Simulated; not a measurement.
**BeH2: settings compared**

Launch command:

```bash
dft run input.yaml --threads 1 --pin off --max-ram 2560MiB --backend cpu --events-out ev --progress --plain --runs-dir out
```

The input file (plane waves):

```yaml
crystal:
  lattice:
    - [0.0, 2.036448, 2.036448]
    - [2.036448, 0.0, 2.036448]
    - [2.036448, 2.036448, 0.0]
  atoms:
    - { symbol: Be, position: [0.0, 0.0, 0.0] }
    - { symbol: H, position: [0.25, 0.25, 0.25] }
    - { symbol: H, position: [0.75, 0.75, 0.75] }
  symmetry: { tolerance: 0.0003 }
kpoints:
  mp_grid: { grid: [8, 8, 8], shift: [0, 0, 0] }
magnetization:
  spin_polarized: false
scf:
  occupations: { method: fermi_dirac, width: 0.1019 }
hamiltonian:
  pseudopotentials: { kind: paw }
  xc: r2scan
basis:
  ecutwfc: 500
output:
  forces: true
  stress: true
  eigenvalues: true
```

Origin of the cell: a known structure type with other elements, at an estimated volume, so it need not be a known compound.

Output of this run (shortened):

```
SCF iter   1: F=—  HF=-123.769587 eV  Δρ=6.21e-3  dr2=6.46e-3  dr2_τ=1.67e-2
SCF iter   2: F=—  HF=-123.820216 eV  Δρ=6.12e-3  dr2=5.42e-3  dr2_τ=2.87e-5  defer=1
SCF iter   3: F=—  HF=-123.819685 eV  Δρ=5.15e-4  dr2=3.27e-5  dr2_τ=2.18e-6  defer=1
SCF iter   4: F=—  HF=-123.819709 eV  Δρ=4.09e-4  dr2=1.79e-5  dr2_τ=2.91e-7  defer=1
SCF iter   5: F=—  HF=-123.819707 eV  Δρ=1.48e-4  dr2=2.63e-6  dr2_τ=4.00e-8  defer=1
SCF iter   6: F=—  HF=-123.819707 eV  Δρ=5.01e-5  dr2=3.22e-7  dr2_τ=2.71e-9  defer=1
SCF iter   7: F=-123.819707 eV  HF=-123.819707 eV  Δρ=1.32e-5  dr2=2.27e-8  dr2_τ=1.57e-10
SCF 1 converged in 7 iterations: F = -123.819707 eV  dr2 = 2.27e-8
SCF converged after 7 iterations
Free energy (F): -123.819707 eV
Harris-Foulkes:  -123.819707 eV  (|F-HF|=2.20e-10)
Internal energy: -123.802977 eV  (E = F + TS)
E sigma→0 (E₀):  -123.811342 eV
Entropy (-TS):   -0.016730 eV (-5.577 meV/atom)
Fermi energy:    5.676231 eV
--- Per-component energies (eV) ---
  E_band       = -4.987777
  E_kinetic    = 46.157238
  E_local      = -18.604472  (includes V_loc(G=0)·N_el)
  E_nonlocal   = 6.373439
  E_hartree    = 4.183359
  E_xc         = -36.486102
  E_vxc        = -47.236108  (∫ρ·V_xc dr)
  E_paw        = -61.590898  (= ΣΔE_a)
  E_vpaw       = -2.298927  (= ΣTr[D̂ρ^β])
  E_aug_tail   = -0.000792  (compensation charges beyond the density's cutoff)
  E_vtau       = 2.254606  (kinetic-family band-sum trace: ∫τ·v_τ [+ j·A + Jᵃ·Aᵃ] dr)
  E_ewald      = -63.822722
  E_core_change = -0.012027  (= ΣΔE_core)
  E_smearing   = -0.016730  (= −TS)
  Σ components = -123.819707   (vs F -123.819707, Δ=0.00e0)
--- Forces (eV/Å), atoms counted from 1 ---
  atom   1  Be    -0.000000     0.000000     0.000000
  atom   2  H      0.000000    -0.000000    -0.000000
  atom   3  H     -0.000000     0.000000     0.000000
  max |Σ_I F_I| component: 0.0 eV/Å
--- Stress (GPa, compression-positive) ---
       -7.640077      -0.000000       0.000000
        0.000000      -7.640077       0.000000
        0.000000       0.000000      -7.640077
  P = ⅓ Tr σ = -7.6401 GPa (-76.401 kbar)
```

The same input was run again with these changes:

1. `hamiltonian.dispersion` default → d4
2. `kpoints.mp_grid.grid` [8, 8, 8] → [12, 12, 12]; `basis.ecutwfc` 500 → "300 eV"
3. `scf.occupations.width` 0.1019 → 0.001; `scf.lower_state_search` default → full
4. `scf.mixing` default → { algorithm: anderson, beta: 0.005, ndim: 1 }; `scf.max_iter` default → 100

```csv
run,end,SCF iterations,P (GPa),max force component (eV/Å),moment (μB),ΔE(σ→0) (meV/atom)
base,converged,7,-7.64,0.000,–,0
1,converged,7,-8.06,0.000,–,–
2,converged,7,-7.70,0.000,–,10.54
3,converged,8,-7.73,0.000,–,1.33
4,converged,35,-7.64,0.000,–,0.00
```

Energies are compared only where functional, datasets, charge and starting cell are the same.

Not properties of the system: run 2 (too coarse or loose: `basis.ecutwfc` = "300 eV").

Caveats of the base run: the k mesh is coarse if the cell is a metal.

Run 2: the cutoff lies below the datasets' advice.

Time of the base run: 0.96 s on 1 thread of Arm Neoverse V2, with other jobs on the host, peak memory 0.3 GiB, from the program's own first density.
